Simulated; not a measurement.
An input:

```yaml
crystal:
  lattice:
    - [1.8641829506, 1.0762865284, 5.2489170408]
    - [-1.8641829506, 1.0762865284, 5.2489170408]
    - [0.0, -2.1525730566, 5.2489170408]
  atoms:
    - { symbol: As, position: [0.7883407894, 0.7883407894, 0.7883407894] }
    - { symbol: As, position: [0.2116592106, 0.2116592106, 0.2116592106] }
hamiltonian:
  xc: r2scan
  pseudopotentials:
    kind: paw
    paw:
      As: "pseudopotentials/As.paw"
basis:
  ecutwfc: 500
  fft_grid_basis: typed
kpoints:
  mp_grid: { grid: [17, 17, 17], shift: [0, 0, 0] }
magnetization:
  spin_polarized: false
scf:
  occupations: { method: fermi_dirac, width: 0.1 }
output:
  stress: true
```

Terminal output

```
Engine: dft, x86_64-unknown-linux-gnu
Pseudopotentials: kind: paw
Pseudopotential: As, paw, valence charge 15, recommended cutoff 500 eV (meta_gga) 
Functional definition: r2SCAN
  parameter k0 = 0.174
  parameter k1 = 0.065
  parameter a1 = 4.9479
  exchange = r2scan_x(k0 = k0, k1 = k1, a1 = a1)
  correlation = r2scan_c
Crystal: 2 atoms, lattice volume = 63.188 Å³
Basis set: ecut = 500 eV, 1609 PW (Γ), exchange–correlation on 180×180×180 points (64 copies of the dense FFT grid, shifted against one another)
Bands: 19, of which v1, the nominal top of the filled ones, is band 15 counted from 1 (14 counted from 0)
Symmetry: 12 space group operations
Space group: R-3m (ITA 166), of the structure as read, at distance tolerance 4.0e-5 Å
k-points: 489 of 4913
Non-local potential: As, projectors of the file, l = 0: 2, l = 1: 2, l = 2: 3, l = 3: 1
PAW form: soft (Blöchl's): semilocal exchange-correlation on the pseudo side does not see the compensation charge
PAW frozen core: As, regenerated for the run's functional (the file was generated under x = pbe(κ = 0.804, μ = 0.2195149727645171), c = pbe(β = 0.06672455060314922))
PAW one-centre angular grid: As, 590 points (default); XC on 160 Gauss nodes
Initial density: superposition of atomic densities (neutral atoms: chi_scale 0, normalization atom), corrected by the library's trained network
Initial wavefunctions: pseudopotential atomic-orbital guess
Functional: x = r2scan, c = r2scan; τ floored in thin density (d = 2e-4 eV/Å³)
SCF iter   1: F=—  HF=-9729.051401 eV  |F-HF|=—  |Δ(HF+E_count)|=         —  Δρ=2.92e-3  dr2=4.16e-3  dr2_τ=2.92e-3  ethr=1.77e-3  ⟨swp⟩=5.1  Hψ=43357  notcnv=0
SCF iter   2: F=—  HF=-9729.052837 eV  |F-HF|=—  |Δ(HF+E_count)|=   1.44e-3  Δρ=1.30e-3  dr2=5.73e-4  dr2_τ=1.21e-5  ethr=1.39e-5  ⟨swp⟩=2.0  Hψ=22494  notcnv=0
SCF iter   3: F=—  HF=-9729.053168 eV  |F-HF|=—  |Δ(HF+E_count)|=   3.32e-4  Δρ=5.61e-4  dr2=1.01e-4  dr2_τ=2.11e-6  ethr=1.91e-6  ⟨swp⟩=2.0  Hψ=10452  notcnv=0
SCF iter   4: F=—  HF=-9729.053259 eV  |F-HF|=—  |Δ(HF+E_count)|=   9.01e-5  Δρ=7.16e-5  dr2=4.44e-6  dr2_τ=9.56e-8  ethr=3.38e-7  ⟨swp⟩=2.0  Hψ=11736  notcnv=0
SCF iter   5: F=—  HF=-9729.053261 eV  |F-HF|=—  |Δ(HF+E_count)|=   2.14e-6  Δρ=1.47e-5  dr2=7.48e-8  dr2_τ=2.16e-9  ethr=1.48e-8  ⟨swp⟩=3.0  Hψ=16868  notcnv=0
SCF iter   6: F=-9729.053261 eV  HF=-9729.053261 eV  |F-HF|=2.50e-9  |Δ(HF+E_count)|=   1.20e-7  Δρ=1.82e-6  dr2=9.56e-10  dr2_τ=4.04e-11  ethr=2.49e-10  ⟨swp⟩=3.0  Hψ=31066  notcnv=0
SCF 1 converged in 6 iterations: F = -9729.053261 eV  dr2 = 9.56e-10
SCF converged after 6 iterations
Free energy (F): -9729.053261 eV
Harris-Foulkes:  -9729.053261 eV  (|F-HF|=2.50e-9)
Internal energy: -9729.052734 eV  (E = F + TS)
E sigma→0 (E₀):  -9729.052998 eV
Entropy (-TS):   -0.000526 eV (-0.263 meV/atom)
Fermi energy:    5.688612 eV
--- Per-component energies (eV) ---
  E_band       = -628.237715
  E_kinetic    = 201.358586
  E_local      = -4519.091759  (includes V_loc(G=0)·N_el)
  E_nonlocal   = -1340.645454
  E_hartree    = 2372.474144
  E_xc         = -146.289519
  E_vxc        = -166.197779  (∫ρ·V_xc dr)
  E_paw        = -3694.047495  (= ΣΔE_a)
  E_vpaw       = 442.293176  (= ΣTr[D̂ρ^β])
  E_aug_tail   = -0.000011  (compensation charges beyond the density's cutoff)
  E_vtau       = 9.097930  (kinetic-family band-sum trace: ∫τ·v_τ [+ j·A + Jᵃ·Aᵃ] dr)
  E_ewald      = -2599.896411
  E_core_change = -2.914816  (= ΣΔE_core)
  E_smearing   = -0.000526  (= −TS)
  E_closure    = 0.000000  (closes the sum)
  Σ components = -9729.053261   (vs F -9729.053261, Δ=0.00e0)
--- Stress (GPa, compression-positive) ---
       -5.373238       0.000000       0.000000
        0.000000      -5.373238       0.000000
        0.000000       0.000000      -3.936726
  P = ⅓ Tr σ = -4.8944 GPa (-48.944 kbar)
```

Cost: the r2SCAN equation of state behind this (2 atoms in its input) took 82 s of wall time on one thread (processor not recorded). The program was a development build.
